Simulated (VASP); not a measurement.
# CuO (F-43m) in VASP: settings compared

The runs below take CuO through relaxation of cell and atoms, single point, with r2SCAN50, PBEsol+U.

Program: VASP 6.6.1. These are calculated values, not measurements. Logs are shortened: lines on timing, memory, paths and dates and some standing lists are left out, and cuts for length are marked.

### 1 The structure

The structure is cubic, space group F-43m (No. 216). The conventional cell has a = 4.655 Å, b = 4.655 Å, c = 4.655 Å, α = 90.00°, β = 90.00°, γ = 90.00°. Around Cu (site symmetry -43m) lie 4 O at 2.02 Å. Around O (site symmetry -43m) lie 4 Cu at 2.02 Å.

Measurements of this composition are mostly on another form, of space group No. 15.

### 2 Relaxation of cell and atoms, r2SCAN50

POSCAR

```
CuO
1.0
    0.0000000000      2.3272527300      2.3272527300
    2.3272527300      0.0000000000      2.3272527300
    2.3272527300      2.3272527300      0.0000000000
Cu O
1 1
Direct
    0.0000000000      0.0000000000      0.0000000000
    0.2500000000      0.2500000000      0.2500000000
```

INCAR.step1

```
  PREC = Accurate
  ENCUT = 600
  EDIFF = 1E-5
  ISMEAR = 0
  SIGMA = 0.05
  LREAL = False
  LASPH = True
  NELM = 100
  ALGO = Normal
  LWAVE = True
  LCHARG = False
  GGA = PE
```

INCAR.step2

```
  PREC = Accurate
  ENCUT = 600
  EDIFF = 1E-6
  ISMEAR = 0
  SIGMA = 0.05
  LREAL = False
  LASPH = True
  NELM = 100
  ALGO = Normal
  ISIF = 3
  LWAVE = False
  LCHARG = False
  METAGGA = R2SCAN
  LHFCALC = True
  AEXX = 0.5
  LMIXTAU = True
  PRECFOCK = Normal
  HFRCUT = -1
  IBRION = 2
  NSW = 60
  EDIFFG = -0.02
  ISTART = 1
```

KPOINTS

```
regular mesh
0
Gamma
  5 5 5
```

Potentials or basis: VASP PAW PBE potentials, release 64 (Cu, O).

Launch:

```bash
> cat potpaw_PBE.64/Cu/POTCAR potpaw_PBE.64/O/POTCAR > POTCAR
> cp INCAR.step1 INCAR
> mpirun -np 1 vasp_std > vasp.out
> cp INCAR.step2 INCAR
> mpirun -np 1 vasp_std > vasp.out
```

OUTCAR:

```text
PREC = Accurate
   ENCUT = 600
   EDIFF = 1E-6
   ISMEAR = 0
   LREAL = False
   LASPH = True
   NELM = 100
   ISIF = 3
   METAGGA = R2SCAN
   LHFCALC = True
   AEXX = 0.5
   PRECFOCK = Normal
   IBRION = 2
   NSW = 60
   EDIFFG = -0.02
   ISTART = 1

 ion  position               nearest neighbor table
   1  0.000  0.000  0.000-   2 2.02   2 2.02   2 2.02   2 2.02
   2  0.250  0.250  0.250-   1 2.02   1 2.02   1 2.02   1 2.02

  LATTYP: Found a face centered cubic cell.
 ALAT       =     4.6545054600

  Lattice vectors:

 A1 = (   0.0000000000,   2.3272527300,   2.3272527300)
 A2 = (   2.3272527300,   0.0000000000,   2.3272527300)
 A3 = (   2.3272527300,   2.3272527300,   0.0000000000)

Analysis of symmetry for initial positions (statically):
=====================================================================
 Subroutine PRICEL returns:
 Original cell was already a primitive cell.

 Routine SETGRP: Setting up the symmetry group for a
 face centered cubic supercell.

 Subroutine GETGRP returns: Found 24 space group operations
 (whereof 24 operations were pure point group operations)
 out of a pool of 48 trial point group operations.

The static configuration has the point symmetry T_d .

Analysis of symmetry for dynamics (positions and initial velocities):
=====================================================================
 Subroutine PRICEL returns:
 Original cell was already a primitive cell.

 Routine SETGRP: Setting up the symmetry group for a
 face centered cubic supercell.

 Subroutine GETGRP returns: Found 24 space group operations
 (whereof 24 operations were pure point group operations)
 out of a pool of 48 trial point group operations.

The dynamic configuration has the point symmetry T_d .

 Subroutine INISYM returns: Found 24 space group operations
 (whereof 24 operations are pure point group operations),
 and found     1 'primitive' translations

----------------------------------------------------------------------------------------

                                     Primitive cell

  volume of cell :      25.2093

  direct lattice vectors                    reciprocal lattice vectors
     0.000000000  2.327252730  2.327252730    -0.214845596  0.214845596  0.214845596
     2.327252730  0.000000000  2.327252730     0.214845596 -0.214845596  0.214845596
     2.327252730  2.327252730  0.000000000     0.214845596  0.214845596 -0.214845596

  length of vectors
     3.291232374  3.291232374  3.291232374     0.372123488  0.372123488  0.372123488

  position of ions in fractional coordinates (direct lattice)
     0.000000000  0.000000000  0.000000000
     0.250000000  0.250000000  0.250000000

  ion indices of the primitive-cell ions
   primitive index   ion index
                 1           1
                 2           2

----------------------------------------------------------------------------------------

 KPOINTS: regular mesh

Automatic generation of k-mesh.
 Grid dimensions read from file:
 generate k-points for:    5    5    5

 Generating k-lattice:

  Cartesian coordinates                     Fractional coordinates (reciprocal lattice)
    -0.042969119  0.042969119  0.042969119     0.200000000  0.000000000  0.000000000
     0.042969119 -0.042969119  0.042969119     0.000000000  0.200000000  0.000000000
     0.042969119  0.042969119 -0.042969119     0.000000000  0.000000000  0.200000000

  Length of vectors
     0.074424698  0.074424698  0.074424698

  Shift w.r.t. Gamma in fractional coordinates (k-lattice)
     0.000000000  0.000000000  0.000000000

 Subroutine IBZKPT returns following result:
 ===========================================

 Found     10 irreducible k-points:

 Following reciprocal coordinates:
            Coordinates               Weight
  0.000000  0.000000  0.000000      1.000000
  0.200000  0.000000  0.000000      8.000000
  0.400000  0.000000  0.000000      8.000000
  0.200000  0.200000  0.000000      6.000000
  0.400000  0.200000  0.000000     24.000000
 -0.400000  0.200000  0.000000     24.000000
 -0.200000  0.200000  0.000000     12.000000
  0.400000  0.400000  0.000000      6.000000
 -0.400000  0.400000  0.000000     12.000000
 -0.400000  0.400000  0.200000     24.000000
   k-points           NKPTS =     10   k-points in BZ     NKDIM =    125   number of bands    NBANDS=     12
   number of dos      NEDOS =    301   number of ions     NIONS =      2
   total plane-waves  NPLWV =  21952
   dimension x,y,z NGX =    28 NGY =   28 NGZ =   28
   dimension x,y,z NGXF=    56 NGYF=   56 NGZF=   56
   ions per type =               1   1
   NGX,Y,Z   is equivalent  to a cutoff of  14.14, 14.14, 14.14 a.u.
   NGXF,Y,Z  is equivalent  to a cutoff of  28.29, 28.29, 28.29 a.u.
 SYSTEM =  unknown system
   PREC   = accura    normal or accurate (medium, high low for compatibility)
   ISTART =      1    job   : 0-new  1-cont  2-samecut
   ICHARG =      0    charge: 1-file 2-atom 10-const
   ISPIN  =      1    spin polarized calculation?
   LNONCOLLINEAR =      F non collinear calculations
   LSORBIT =      F    spin-orbit coupling
   LASPH  =      T    aspherical Exc in radial PAW
   ENCUT  =  600.0 eV  44.10 Ry    6.64 a.u.   6.57  6.57  6.57*2*pi/ulx,y,z
   NELM   =    100;   NELMIN=  2; NELMDL=  0     # of ELM steps
   EDIFF  = 0.1E-05   stopping-criterion for ELM
   LREAL  =      F    real-space projection
   EDIFFG = -.2E-01   stopping-criterion for IOM
   NSW    =     60    number of steps for IOM
   IBRION =      2    ionic relax: 0-MD 1-quasi-New 2-CG
   NFREE  =      1    steps in history (QN), initial steepest desc. (CG)
   ISIF   =      3    stress and relaxation
   ISYM   =      3    0-nonsym 1-usesym 2-fastsym
   POTIM  = 0.5000    time-step for ionic-motion
   TEBEG  =    0.0;   TEEND  =   0.0 temperature during run
   PSTRESS=    0.0 pullay stress
   NELECT =      17.0000    total number of electrons
   NUPDOWN=      -1.0000    fix difference up-down
   EMIN   =  10.00;   EMAX   =-10.00  energy-range for DOS
   EFERMI =   0.00;   METHOD = LEGACY
   ISMEAR =     0;   SIGMA  =   0.05  broadening in eV -4-tet -1-fermi 0-gaus
   EFERMI_NEDOS =   21; number of points for ismear=-14 and -15
   IALGO  =     38    algorithm
   IMIX   =      1    mixing-type and parameters
     AMIX     =   0.40;   BMIX     =  1.00
     AMIX_MAG =   1.60;   BMIX_MAG =  1.00
  volume/ion in A,a.u.               =      12.60        85.06
  Fermi-wavevector in a.u.,A,eV,Ry     =   1.435614  2.712916 28.041426  2.060987
  Thomas-Fermi vector in A             =   2.554893
   LORBIT       =      0    0 simple, 1 ext, 2 COOP (PROOUT), +10 PAW based schemes
   METAGGA = R2SCAN    functional components
   LHFCALC =     T    Hartree Fock is set to
   PRECFOCK=normal    Normal, Fast or Accurate (Low or Medium for compatibility)
   ENCUT4O =  -1.0   cutoff for four orbital integrals eV
   NKREDX  =     1    reduce k-point grid by
   NKREDY  =     1    reduce k-point grid by
   NKREDZ  =     1    reduce k-point grid by
   AEXX    =    0.5000 exact exchange contribution
   HFSCREEN=    0.0000 screening length (either q_TF or 0.3 A-1)
   HFSCREENC=   0.0000 screening length for correlation (either q_TF or 0.3 A-1)
   ENCUTFOCK=  -1.0 apply spherical cutoff to Coloumb kernel
   IVDW    =     0    specifies the selected vdW correction
   LEPSILON=     F    determine dielectric tensor
   LRPA    =     F    only Hartree local field effects (RPA)
 conjugate gradient relaxation of ions
 non-spin polarized calculation
 Gauss-broadening in eV      SIGMA  =   0.05
  energy-cutoff  :      600.00
  volume of cell :       25.21
 maximum number of plane-waves:       869
 NGX is ok and might be reduce to    28
  NGX = 20; NGY = 20; NGZ = 20

--------------------------------------- Ionic step        1  -------------------------------------------

 number of electron      16.9999992 magnetization

 Free energy of the ion-electron system (eV)
  ---------------------------------------------------
  ext. energy  EPLUGINS =         0.00000000
  ---------------------------------------------------
  free energy    TOTEN  =       -18.11075999 eV

  energy without entropy =      -18.10943559  energy(sigma->0) =      -18.11009779

 E-fermi :   0.7332     XC(G=0):  -6.2323

 val. band max:        0.0855150247   @ k =   0.2000   0.0000   0.0000
 cond. band min:       0.7406381261   @ k =   0.2000   0.2000   0.0000
 fundamental gap:      0.6551231015
 Fermi energy:         0.7331983588

 k-point     1 :       0.0000    0.0000    0.0000
  band No.  band energies     occupation
      1     -22.1336      2.00000
      2      -5.6693      2.00000
      3      -5.6693      2.00000
      4      -5.6693      2.00000
      5      -3.7201      2.00000
      6      -3.7201      2.00000
      7       2.8647      0.00000
      8       2.8647      0.00000
      9       2.8647      0.00000
     10       5.5172      0.00000
     11      19.6471      0.00000
     12      19.6471      0.00000

 k-point     2 :       0.2000    0.0000    0.0000
  band No.  band energies     occupation
      1     -21.9438      2.00000
      2      -5.9222      2.00000
      3      -5.5167      2.00000
      4      -5.5167      2.00000
      5      -3.6990      2.00000
      6      -3.6990      2.00000
      7       0.0855      2.00000
      8       2.5991      0.00000
      9       2.5991      0.00000
     10       7.3701      0.00000
     11      16.8458      0.00000
     12      19.8366      0.00000
[... 167 lines left out ...]
 VOLUME and BASIS-vectors are now :
 -----------------------------------------------------------------------------
  energy-cutoff  :      600.00
  volume of cell :       20.17
      direct lattice vectors                 reciprocal lattice vectors
    -0.000000000  2.160348192  2.160348192    -0.231444173  0.231444173  0.231444173
     2.160348192 -0.000000000  2.160348192     0.231444173 -0.231444173  0.231444173
     2.160348192  2.160348192  0.000000000     0.231444173  0.231444173 -0.231444173

 POSITION                                       TOTAL-FORCE (eV/Angst)
 -----------------------------------------------------------------------------------
      0.00000      0.00000      0.00000        -0.000000     -0.000000     -0.000000
      1.08017      1.08017      1.08017         0.000000      0.000000      0.000000
 -----------------------------------------------------------------------------------
    total drift:                               -0.000081     -0.000012     -0.000056

  FREE ENERGIE OF THE ION-ELECTRON SYSTEM (eV)
  ---------------------------------------------------
  free  energy   TOTEN  =       -18.2973481350 eV

  energy  without entropy=      -18.2960237294  energy(sigma->0) =      -18.29668593

--------------------------------------- Ionic step        3  -------------------------------------------

 number of electron      16.9999991 magnetization

 Free energy of the ion-electron system (eV)
  ---------------------------------------------------
  ext. energy  EPLUGINS =         0.00000000
  ---------------------------------------------------
  free energy    TOTEN  =       -18.35374994 eV

  energy without entropy =      -18.35242554  energy(sigma->0) =      -18.35308774

 E-fermi :   2.6290     XC(G=0):  -6.7050

 val. band max:        1.8267769656   @ k =   0.2000   0.0000   0.0000
 cond. band min:       2.6364232195   @ k =   0.2000   0.2000   0.0000
 fundamental gap:      0.8096462539
 Fermi energy:         2.6289834524

 k-point     1 :       0.0000    0.0000    0.0000
  band No.  band energies     occupation
      1     -21.6136      2.00000
      2      -4.9778      2.00000
      3      -4.9778      2.00000
      4      -4.9778      2.00000
      5      -2.4308      2.00000
      6      -2.4308      2.00000
      7       4.8750      0.00000
      8       4.8750      0.00000
      9       4.8750      0.00000
     10       7.5093      0.00000
     11      22.4310      0.00000
     12      22.4310      0.00000

 k-point     2 :       0.2000    0.0000    0.0000
  band No.  band energies     occupation
      1     -21.3911      2.00000
      2      -5.4312      2.00000
      3      -4.8943      2.00000
      4      -4.8943      2.00000
      5      -2.4253      2.00000
      6      -2.4253      2.00000
      7       1.8268      2.00000
      8       4.5523      0.00000
      9       4.5523      0.00000
     10       9.5009      0.00000
     11      19.4249      0.00000
     12      22.6805      0.00000
[... 131 lines left out ...]
 VOLUME and BASIS-vectors are now :
 -----------------------------------------------------------------------------
  energy-cutoff  :      600.00
  volume of cell :       21.61
      direct lattice vectors                 reciprocal lattice vectors
    -0.000000000  2.210684016  2.210684016    -0.226174341  0.226174341  0.226174341
     2.210684016 -0.000000000  2.210684016     0.226174341 -0.226174341  0.226174341
     2.210684016  2.210684016  0.000000000     0.226174341  0.226174341 -0.226174341

 POSITION                                       TOTAL-FORCE (eV/Angst)
 -----------------------------------------------------------------------------------
      0.00000      0.00000      0.00000        -0.000000     -0.000000      0.000000
      1.10534      1.10534      1.10534         0.000000      0.000000     -0.000000
 -----------------------------------------------------------------------------------
    total drift:                               -0.000032     -0.000014     -0.000013

  FREE ENERGIE OF THE ION-ELECTRON SYSTEM (eV)
  ---------------------------------------------------
  free  energy   TOTEN  =       -18.3537499419 eV

  energy  without entropy=      -18.3524255364  energy(sigma->0) =      -18.35308774

 reached required accuracy - stopping structural energy minimisation
```

Wall time 23 min (1 thread of Intel Xeon Platinum 8488C (Sapphire Rapids), shared host); peak memory 0.18 GiB.

Results:

* Free energy: -18.3537 eV
* Relaxed volume: 10.80 Å³/atom
* Relaxed cell: a = 3.126 Å, b = 3.126 Å, c = 3.126 Å, α = 60.00°, β = 60.00°, γ = 60.00°
* Space group after relaxing (to 0.05 Å): F-43m (No. 216)
* Energy gained by relaxing: 121.5 meV/atom
* Ionic steps: 3
* Pressure after relaxing: -0.2 GPa
* Band gap on the k mesh: none (metal or under the smearing width)

Step by step:
```
step  energy change (eV)  largest force (eV/Å)  pressure (GPa)  volume (Å³)
   1              0.0000                0.0000          -18.90        25.21
   2             -0.1866                0.0000           13.61        20.17
   3             -0.2430                0.0000           -0.25        21.61
```

Final structure:
```yaml
crystal:
  lattice:
    - [0.00000, 2.21068, 2.21068]
    - [2.21068, 0.00000, 2.21068]
    - [2.21068, 2.21068, 0.00000]
  atoms:
    - { symbol: Cu, position: [0.00000, 0.00000, 0.00000] }
    - { symbol: O, position: [0.25000, 0.25000, 0.25000] }
```

Levels at points of the mesh, in eV from the Fermi level:
```
           k point  band 6  band 7  band 8  band 9  band 10  band 11
(0.00, 0.00, 0.00)   -5.06    2.25    2.25    2.25     4.88    19.80
```

Caveat: the k mesh is coarse (spacing up to 0.47 Å⁻¹), so the values aren't converged, least of all with exact exchange; the PAW data sets were made with another functional, which shifts forces and pressure a little; an odd number of electrons without spin polarisation forces a metal; a magnetic or distorted state may lie lower; the run has no spin polarisation.

(Part 1 of 2 ends here.)
